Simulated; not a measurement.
## Energy ranking of Y2F structures

The calculation used an electronic-structure code, DFT PBE, scalar-relativistic, plane waves, PAW. All cells share a 420 eV cutoff and Γ-centred k meshes spaced at most about 0.3 Å⁻¹ (about 0.25 or finer for metals, 2π included). No spin polarisation.

Formation energies are uncorrected and refer to the elements' standard structures at the same level (F₂ as a molecule).

All energies are static (0 K, no zero-point motion). Larger cells and other orderings weren't all tried, so the list isn't exhaustive. For metals, differences of a few meV/atom aren't resolved. In P3m1, P-3m1 at 22.4 Å³/atom, R-3m, I4/mmm an odd number of electrons in the primitive cell allows no gap without spin; a larger cell or a magnetic state could open one. A magnetic state wasn't ruled out in cells without spin, among them P3m1, P-3m1 at 22.4 Å³/atom, R-3m, I4/mmm.

Invented guesses were relaxed alike, and ends that match in structure were merged. ΔE counts from the first row. Coordination counts F atoms around Y (those within 1.25 times the shortest such distance or 1.15 times the sum of covalent radii, 1.27 where that leaves under three; the shortest distance is added where it exceeds 1.18 times the sum of covalent radii; a slash parts the counts of unlike sites). The ends were matched against large subsets of the Crystallography Open Database and the Materials Project, so a missing match doesn't prove that a structure is unreported.

```tsv
#	reached from	type and space group	atoms	Å³/atom	coordination	ΔE (meV/atom)	gap on mesh (eV)	in databases
1	random cell	cuprite, Pn-3m (No. 224)	6	24.9	Y 2	0	0.00	no match
2	a cell proposed by chemical analogy	P-3m1 (No. 164)	6	24.1	Y 1 from 4.0 Å/4	60	0.00	no match
3	random cell	P3m1 (No. 156)	3	25.5	Y 1/3	114	0.00	no match
4	a cell proposed by chemical analogy	Pbcn (No. 60)	12	22.5	Y 3	137	0.00	no match
5	Rb2O type (P2_1/c), changed on relaxing	anti-CaCl2, Pnnm (No. 58)	6	22.3	Y 3	139	0.00	no match
6	a cell proposed by chemical analogy	anti-cadmium iodide, P-3m1 (No. 164)	3	22.4	Y 3	151	0.00	no match
7	ThAs2 type (P4/nmm)	P4/nmm (No. 129)	6	23.0	Y 1/4	205	0.00	no match
8	anti-cadmium chloride type (R-3m)	anti-cadmium chloride, R-3m (No. 166)	3	22.3	Y 3	216	0.00	no match
9	anti-CaC2 type (I4/mmm)	I4/mmm (No. 139)	3	23.1	Y 4 from 3.0 Å	590	0.00	no match
```

The lowest: Space group Pn-3m (No. 224), cubic, a = 5.309 Å. Around Y lie 2 F at 2.30 Å and 12 Y at 3.75 Å; F is surrounded by 4 Y at 2.30 Å. Its energy over the elements is −1.69 eV/atom. It lies below the elements, which doesn't yet make it stable against other compounds or structures. An observed structure of this formula, if there is one, may be missing.

```yaml
crystal:
  lattice:
    - [5.30854, 0.00000, 0.00000]
    - [0.00000, 5.30854, 0.00000]
    - [0.00000, 0.00000, 5.30854]
  atoms:
    - { symbol: Y, position: [0.75000, 0.25000, 0.25000] }
    - { symbol: Y, position: [0.75000, 0.75000, 0.75000] }
    - { symbol: Y, position: [0.25000, 0.75000, 0.25000] }
    - { symbol: Y, position: [0.25000, 0.25000, 0.75000] }
    - { symbol: F, position: [0.00000, 0.00000, 0.00000] }
    - { symbol: F, position: [0.50000, 0.50000, 0.50000] }
```

The second: Space group P-3m1 (No. 164), trigonal, a = 3.703 Å, c = 12.201 Å. Y on its first site has 4 F at 2.42–2.54 Å and 9 Y at 3.59–3.70 Å; Y on its second site is surrounded by 12 Y at 3.50–3.70 Å and 1 F at 4.01 Å; around F lie 4 Y at 2.42–2.54 Å, 3 F at 2.56 Å, 6 F at 3.70 Å and 1 Y at 4.01 Å. Counting F atoms around Y, the first has Y 2 and the second has Y 1 from 4.0 Å/4. Cells relaxed within their symmetry can be saddle points.

```
CELL_PARAMETERS angstrom
3.70282 0.00000 0.00000
-1.85141 3.20674 0.00000
0.00000 0.00000 12.20077
ATOMIC_POSITIONS crystal
Y 0.33333 0.66667 0.15040
Y 0.66667 0.33333 0.84960
Y 0.66667 0.33333 0.38661
Y 0.33333 0.66667 0.61339
F 0.66667 0.33333 0.05764
F 0.33333 0.66667 0.94236
```

Some candidate types were left out of the draw beforehand, so a known form may be missing.
